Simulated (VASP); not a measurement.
# Ge48H18O in VASP: single point with PBE+D3(BJ)

Aim: the single point of Ge48H18O with PBE+D3(BJ).

All numbers are computed with VASP 6.6.1; they aren't measurements. Logs are shortened: lines on timing, memory, paths and dates and some standing lists are left out, and cuts for length are marked.

### 1 Starting point

The cell holds a slab with vacuum, 67 atoms: a = 11.316 Å, b = 11.316 Å, c = 23.742 Å, α = 90.00°, β = 90.00°, γ = 90.00°.

The cell was built by a generator and needn't be a form met in nature.

### 2 Single point, PBE+D3(BJ)

Contents of INCAR:

```
SYSTEM = Ge48H18O
  PREC = Accurate
  ENCUT = 400
  EDIFF = 1E-6
  ISMEAR = 0
  SIGMA = 0.05
  LREAL = Auto
  LASPH = .TRUE.
  NELM = 60
  ALGO = Normal
  ISIF = 2
  LWAVE = .FALSE.
  LCHARG = .FALSE.
  GGA = PE
  IVDW = 12
  ISYM = 0
```

Contents of KPOINTS:

```
regular mesh
0
G
  1 1 1
  0 0 0
```

Contents of POSCAR:

```
Ge48H18O
1.0
    8.0016203359      8.0016203359      0.0000000000
   -8.0016203359      8.0016203359      0.0000000000
    0.0000000000      0.0000000000     23.7419000000
Ge H O
48 18 1
Direct
    0.7005149941      0.2994850059      0.4246458792
    0.7994850059      0.7005149941      0.4246458792
    0.0494850059      0.9505149941      0.4385453565
    0.2994850059      0.2005149941      0.4246458792
    0.9505149941      0.5494850059      0.4524448338
    0.2005149941      0.7994850059      0.4385453565
    0.4505149941      0.0494850059      0.4524448338
    0.5494850059      0.4505149941      0.4524448338
    0.8750000000      0.3750000000      0.3831791053
    0.8750000000      0.8750000000      0.3831791053
    0.1250000000      0.1250000000      0.3831791053
    0.3750000000      0.3750000000      0.3831791053
    0.1250000000      0.6250000000      0.3831791053
    0.3750000000      0.8750000000      0.3831791053
    0.6250000000      0.1250000000      0.3831791053
    0.6250000000      0.6250000000      0.3831791053
    0.0000000000      0.2500000000      0.3236008913
    0.0000000000      0.7500000000      0.3236008913
    0.2500000000      0.0000000000      0.3236008913
    0.5000000000      0.2500000000      0.3236008913
    0.2500000000      0.5000000000      0.3236008913
    0.5000000000      0.7500000000      0.3236008913
    0.7500000000      0.0000000000      0.3236008913
    0.7500000000      0.5000000000      0.3236008913
    0.8750000000      0.1250000000      0.2640226772
    0.8750000000      0.6250000000      0.2640226772
    0.1250000000      0.8750000000      0.2640226772
    0.3750000000      0.1250000000      0.2640226772
    0.1250000000      0.3750000000      0.2640226772
    0.3750000000      0.6250000000      0.2640226772
    0.6250000000      0.8750000000      0.2640226772
    0.6250000000      0.3750000000      0.2640226772
    0.7500000000      0.2500000000      0.2044444632
    0.7500000000      0.7500000000      0.2044444632
    0.0000000000      0.0000000000      0.2044444632
    0.2500000000      0.2500000000      0.2044444632
    0.0000000000      0.5000000000      0.2044444632
    0.2500000000      0.7500000000      0.2044444632
    0.5000000000      0.0000000000      0.2044444632
    0.5000000000      0.5000000000      0.2044444632
    0.8750000000      0.3750000000      0.1448662491
    0.8750000000      0.8750000000      0.1448662491
    0.1250000000      0.1250000000      0.1448662491
    0.3750000000      0.3750000000      0.1448662491
    0.1250000000      0.6250000000      0.1448662491
    0.3750000000      0.8750000000      0.1448662491
    0.6250000000      0.1250000000      0.1448662491
    0.6250000000      0.6250000000      0.1448662491
    0.9510221023      0.2989778977      0.1052990704
    0.7989778977      0.4510221023      0.1052990704
    0.9510221023      0.7989778977      0.1052990704
    0.7989778977      0.9510221023      0.1052990704
    0.2010221023      0.0489778977      0.1052990704
    0.0489778977      0.2010221023      0.1052990704
    0.4510221023      0.2989778977      0.1052990704
    0.2989778977      0.4510221023      0.1052990704
    0.2010221023      0.5489778977      0.1052990704
    0.0489778977      0.7010221023      0.1052990704
    0.4510221023      0.7989778977      0.1052990704
    0.2989778977      0.9510221023      0.1052990704
    0.7010221023      0.0489778977      0.1052990704
    0.5489778977      0.2010221023      0.1052990704
    0.7010221023      0.5489778977      0.1052990704
    0.5489778977      0.7010221023      0.1052990704
    0.2042945417      0.8154596996      0.5364395856
    0.0165607112      0.9834392888      0.4981484437
    0.2410707479      0.7589292521      0.5119637288
```

Potentials or basis: VASP PAW PBE potentials, release 64 (Ge_d, H, O).

The run is started by

```console
> cat potpaw_PBE.64/Ge_d/POTCAR potpaw_PBE.64/H/POTCAR potpaw_PBE.64/O/POTCAR > POTCAR
> mpirun -np 8 vasp_gam > vasp.out
```

OUTCAR:

```text
SYSTEM = Ge48H18O
   PREC = Accurate
   ENCUT = 400
   EDIFF = 1E-6
   ISMEAR = 0
   LREAL = Auto
   LASPH = .TRUE.
   NELM = 60
   ISIF = 2
   GGA = PE
   IVDW = 12
   ISYM = 0
 IVDW          = 12

 ion  position               nearest neighbor table
   1  0.701  0.299  0.425-   9 2.37  15 2.37   8 2.51
   2  0.799  0.701  0.425-  10 2.37  16 2.37   5 2.51
   3  0.049  0.951  0.439-  66 1.51   6 2.42  11 2.52  10 2.52
   4  0.299  0.201  0.425-  11 2.37  12 2.37   7 2.51
   5  0.951  0.549  0.452-   2 2.51   9 2.71  13 2.71
   6  0.201  0.799  0.439-  67 1.86   3 2.42  14 2.52  13 2.52
   7  0.451  0.049  0.452-   4 2.51  14 2.71  15 2.71
   8  0.549  0.451  0.452-   1 2.51  12 2.71  16 2.71
   9  0.875  0.375  0.383-   1 2.37  17 2.45  24 2.45   5 2.71
  10  0.875  0.875  0.383-   2 2.37  18 2.45  23 2.45   3 2.52
  11  0.125  0.125  0.383-   4 2.37  17 2.45  19 2.45   3 2.52
  12  0.375  0.375  0.383-   4 2.37  20 2.45  21 2.45   8 2.71
  13  0.125  0.625  0.383-  18 2.45  21 2.45   6 2.52   5 2.71
  14  0.375  0.875  0.383-  19 2.45  22 2.45   6 2.52   7 2.71
[... 32 lines left out ...]
  47  0.625  0.125  0.145-  61 1.54  62 1.54  33 2.45  39 2.45
  48  0.625  0.625  0.145-  63 1.54  64 1.54  34 2.45  40 2.45
  49  0.951  0.299  0.105-  41 1.54
  50  0.799  0.451  0.105-  41 1.54
  51  0.951  0.799  0.105-  42 1.54
  52  0.799  0.951  0.105-  42 1.54
  53  0.201  0.049  0.105-  43 1.54
  54  0.049  0.201  0.105-  43 1.54
[... 10 lines left out ...]
  65  0.204  0.815  0.536-  67 0.96
  66  0.017  0.983  0.498-   3 1.51
  67  0.241  0.759  0.512-  65 0.96   6 1.86

IMPORTANT INFORMATION: All symmetrisations will be switched off!
NOSYMM: (Re-)initialisation of all symmetry stuff for point group C_1.

----------------------------------------------------------------------------------------

                                     Primitive cell

  volume of cell :    3040.1944

  direct lattice vectors                    reciprocal lattice vectors
     8.001620336  8.001620336  0.000000000     0.062487344  0.062487344  0.000000000
    -8.001620336  8.001620336  0.000000000    -0.062487344  0.062487344  0.000000000
     0.000000000  0.000000000 23.741900000     0.000000000  0.000000000  0.042119628

  length of vectors
    11.316000000 11.316000000 23.741900000     0.088370449  0.088370449  0.042119628

  position of ions in fractional coordinates (direct lattice)
     0.700514994  0.299485006  0.424645879
     0.799485006  0.700514994  0.424645879
     0.049485006  0.950514994  0.438545357
     0.299485006  0.200514994  0.424645879
     0.950514994  0.549485006  0.452444834
     0.200514994  0.799485006  0.438545357
[... 59 lines left out ...]
     0.016560711  0.983439289  0.498148444
     0.241070748  0.758929252  0.511963729

  ion indices of the primitive-cell ions
   primitive index   ion index
                 1           1
                 2           2
                 3           3
                 4           4
                 5           5
                 6           6
[... 59 lines left out ...]
                66          66
                67          67

----------------------------------------------------------------------------------------

 KPOINTS: regular mesh

Automatic generation of k-mesh.
 Grid dimensions read from file:
 generate k-points for:    1    1    1

 Generating k-lattice:

  Cartesian coordinates                     Fractional coordinates (reciprocal lattice)
     0.062487344  0.062487344  0.000000000     1.000000000  0.000000000  0.000000000
    -0.062487344  0.062487344  0.000000000     0.000000000  1.000000000  0.000000000
     0.000000000  0.000000000  0.042119628     0.000000000  0.000000000  1.000000000

  Length of vectors
     0.088370449  0.088370449  0.042119628

  Shift w.r.t. Gamma in fractional coordinates (k-lattice)
     0.000000000  0.000000000  0.000000000

 Subroutine IBZKPT returns following result:
 ===========================================

 Found      1 irreducible k-points:

 Following reciprocal coordinates:
            Coordinates               Weight
  0.000000  0.000000  0.000000      1.000000
   k-points           NKPTS =      1   k-points in BZ     NKDIM =      1   number of bands    NBANDS=    424
   number of dos      NEDOS =    301   number of ions     NIONS =     67
   total plane-waves  NPLWV = ******
   dimension x,y,z NGX =    80 NGY =   80 NGZ =  160
   dimension x,y,z NGXF=   160 NGYF=  160 NGZF=  320
   ions per type =              48  18   1
   NGX,Y,Z   is equivalent  to a cutoff of  11.75, 11.75, 11.20 a.u.
   NGXF,Y,Z  is equivalent  to a cutoff of  23.51, 23.51, 22.41 a.u.
 SYSTEM =  Ge48H18O
   PREC   = accura    normal or accurate (medium, high low for compatibility)
   ISTART =      0    job   : 0-new  1-cont  2-samecut
   ICHARG =      2    charge: 1-file 2-atom 10-const
   ISPIN  =      1    spin polarized calculation?
   LNONCOLLINEAR =      F non collinear calculations
   LSORBIT =      F    spin-orbit coupling
   LASPH  =      T    aspherical Exc in radial PAW
   ENCUT  =  400.0 eV  29.40 Ry    5.42 a.u.  18.45 18.45 38.72*2*pi/ulx,y,z
   NELM   =     60;   NELMIN=  2; NELMDL= -5     # of ELM steps
   EDIFF  = 0.1E-05   stopping-criterion for ELM
   LREAL  =      T    real-space projection
   EDIFFG = 0.1E-04   stopping-criterion for IOM
   NSW    =      0    number of steps for IOM
   IBRION =     -1    ionic relax: 0-MD 1-quasi-New 2-CG
   NFREE  =      0    steps in history (QN), initial steepest desc. (CG)
   ISIF   =      2    stress and relaxation
   ISYM   =      0    0-nonsym 1-usesym 2-fastsym
   POTIM  = 0.5000    time-step for ionic-motion
   TEBEG  =    0.0;   TEEND  =   0.0 temperature during run
   PSTRESS=    0.0 pullay stress
   NELECT =     696.0000    total number of electrons
   NUPDOWN=      -1.0000    fix difference up-down
   EMIN   =  10.00;   EMAX   =-10.00  energy-range for DOS
   EFERMI =   0.00;   METHOD = LEGACY
   ISMEAR =     0;   SIGMA  =   0.05  broadening in eV -4-tet -1-fermi 0-gaus
   EFERMI_NEDOS =   21; number of points for ismear=-14 and -15
   IALGO  =     38    algorithm
   IMIX   =      4    mixing-type and parameters
     AMIX     =   0.40;   BMIX     =  1.00
     AMIX_MAG =   1.60;   BMIX_MAG =  1.00
  volume/ion in A,a.u.               =      45.38       306.21
  Fermi-wavevector in a.u.,A,eV,Ry     =   1.001484  1.892531 13.646245  1.002971
  Thomas-Fermi vector in A             =   2.133909
   LORBIT       =      0    0 simple, 1 ext, 2 COOP (PROOUT), +10 PAW based schemes
   GGA     = PE    functional components
   LHFCALC =     F    Hartree Fock is set to
   AEXX    =    0.0000 exact exchange contribution
   IVDW    =    12    specifies the selected vdW correction
   LEPSILON=     F    determine dielectric tensor
   LRPA    =     F    only Hartree local field effects (RPA)
 non-spin polarized calculation
 Gauss-broadening in eV      SIGMA  =   0.05
  energy-cutoff  :      400.00
  volume of cell :     3040.19
 maximum number of plane-waves:     27645
 NGX is ok and might be reduce to    80
   NGX = 37   NGY = 37   NGZ = 77

 number of electron     695.9999389 magnetization

 Free energy of the ion-electron system (eV)
  ---------------------------------------------------
  ext. energy  EPLUGINS =         0.00000000
  ---------------------------------------------------
  free energy    TOTEN  =      -270.04518524 eV

  energy without entropy =     -269.99705030  energy(sigma->0) =     -270.02111777

 E-fermi :  -1.1665     XC(G=0):  -4.4150

 val. band max:       -1.1864586892   @ k =   0.0000   0.0000   0.0000
 cond. band min:      -1.1465969230   @ k =   0.0000   0.0000   0.0000
 fundamental gap:      0.0398617662
 Fermi energy:        -1.1665270068

 k-point     1 :       0.0000    0.0000    0.0000
  band No.  band energies     occupation
      1     -25.9484      2.00000
      2     -25.8993      2.00000
      3     -25.8427      2.00000
      4     -25.8418      2.00000
      5     -25.8402      2.00000
      6     -25.8341      2.00000
[... 352 lines left out ...]
    359       0.7013      0.00000
    360       0.7381      0.00000
 [bands above 360 left out]

------------------------ aborting loop because EDIFF is reached ----------------------------------------

 Edisp (eV)  -11.71697

 E8    (eV) :    -5.2616

  FORCE on cell =-STRESS in cart. coord.  units (eV):
  Direction    XX          YY          ZZ          XY          YZ          ZX
  --------------------------------------------------------------------------------------
  -------------------------------------------------------------------------------------
  Total      23.81903     7.11657    -1.48484    -0.11918     0.03502     0.19358
  in kB      12.55259     3.75042    -0.78251    -0.06281     0.01845     0.10202
  external pressure =        5.17 kB  Pullay stress =        0.00 kB

 VOLUME and BASIS-vectors are now :
 -----------------------------------------------------------------------------
  energy-cutoff  :      400.00
  volume of cell :     3040.19
      direct lattice vectors                 reciprocal lattice vectors
     8.001620336  8.001620336  0.000000000     0.062487344  0.062487344  0.000000000
    -8.001620336  8.001620336  0.000000000    -0.062487344  0.062487344  0.000000000
     0.000000000  0.000000000 23.741900000     0.000000000  0.000000000  0.042119628

 POSITION                                       TOTAL-FORCE (eV/Angst)
 -----------------------------------------------------------------------------------
      3.20889      8.00162     10.08190        -0.110328      0.004262     -0.480805
      0.79192     12.00243     10.08190         0.224320     -0.125249     -0.330211
     -7.20970      8.00162     10.41190        -1.026798      0.007640     -1.023936
      0.79192      4.00081     10.08190         0.231668      0.126844     -0.327494
      3.20889     12.00243     10.74190         1.007352     -0.003059      0.156206
     -4.79273      8.00162     10.41190         1.502015     -0.009797     -0.046792
[... 59 lines left out ...]
     -7.73660      8.00162     11.82699        -0.245569      0.001240      0.688451
     -4.14371      8.00162     12.15499         0.270243     -0.148584     -1.143808
 -----------------------------------------------------------------------------------
    total drift:                                0.001667      0.000089      0.009833

  FREE ENERGIE OF THE ION-ELECTRON SYSTEM (eV)
  ---------------------------------------------------
  free  energy   TOTEN  =      -281.7621573613 eV

  energy  without entropy=     -281.7140224199  energy(sigma->0) =     -281.73808989
```

Run time: 12 min. Hardware: 8 MPI ranks of Intel Xeon Platinum 8488C (Sapphire Rapids), shared host; peak memory 0.53 GiB.

Results:

* Free energy: -281.7622 eV
* Largest force: 1.503 eV/Å
* Band gap on the k mesh: 0.04 eV, direct
* Dispersion energy per atom: -0.175 eV

Forces in eV/Å, atoms in the order of the input:
```
Ge  -0.110  0.004 -0.481
Ge   0.224 -0.125 -0.330
Ge  -1.027  0.008 -1.024
Ge   0.232  0.127 -0.327
Ge   1.007 -0.003  0.156
Ge   1.502 -0.010 -0.047
Ge   0.997  0.003  0.147
Ge  -1.140  0.000 -0.020
Ge  -0.046  1.078  0.417
Ge  -0.042  0.740  0.332
Ge  -0.043 -0.747  0.333
Ge   0.079  0.922  0.564
Ge  -0.790 -0.451  0.682
Ge  -0.792  0.456  0.651
Ge  -0.050 -1.078  0.418
Ge   0.076 -0.920  0.563
Ge  -0.105 -0.134  0.273
Ge   0.397 -0.071 -0.487
Ge   0.403  0.077 -0.490
Ge   0.070  0.031 -0.505
Ge  -0.018  0.094  0.304
Ge  -0.025 -0.085  0.304
Ge  -0.103  0.134  0.271
Ge   0.070 -0.038 -0.504
Ge   0.052  0.001 -0.074
Ge   0.113  0.057 -0.097
Ge  -0.269  0.001 -0.195
Ge   0.109 -0.060 -0.099
Ge  -0.003  0.022 -0.007
Ge   0.025  0.001 -0.077
Ge   0.001 -0.025 -0.008
Ge  -0.240  0.002 -0.116
Ge  -0.058 -0.001 -0.203
Ge   0.113 -0.058 -0.199
Ge   0.127 -0.001 -0.145
Ge   0.116  0.063 -0.199
Ge  -0.124  0.003 -0.164
Ge  -0.073 -0.001 -0.208
Ge  -0.124 -0.002 -0.164
Ge   0.095 -0.001 -0.156
Ge   0.056 -0.006  0.022
Ge  -0.099  0.036  0.010
Ge  -0.100 -0.035  0.011
Ge  -0.093  0.004  0.016
Ge   0.082  0.021  0.018
Ge   0.082 -0.020  0.019
Ge   0.056  0.007  0.022
Ge  -0.090 -0.004  0.018
H   -0.063 -0.005  0.042
H    0.061 -0.006  0.052
H   -0.059 -0.026  0.046
H    0.070 -0.032  0.013
H   -0.059  0.027  0.047
H    0.070  0.031  0.013
H   -0.061 -0.013  0.045
H    0.079 -0.022  0.023
H   -0.074  0.012  0.032
H    0.061 -0.004  0.051
H   -0.075 -0.013  0.032
H    0.061  0.004  0.051
H   -0.063  0.005  0.041
H    0.060  0.006  0.052
H   -0.062  0.013  0.046
H    0.079  0.023  0.024
H   -0.571  0.136  0.620
H   -0.246  0.001  0.688
O    0.270 -0.149 -1.144
```

Caveat: the cutoff is under 1.25 times the usual one of these potentials, so pressure, stress and relaxed cells hold a basis-set (Pulay) error. As with any semilocal functional, this PBE gap is likely too small.
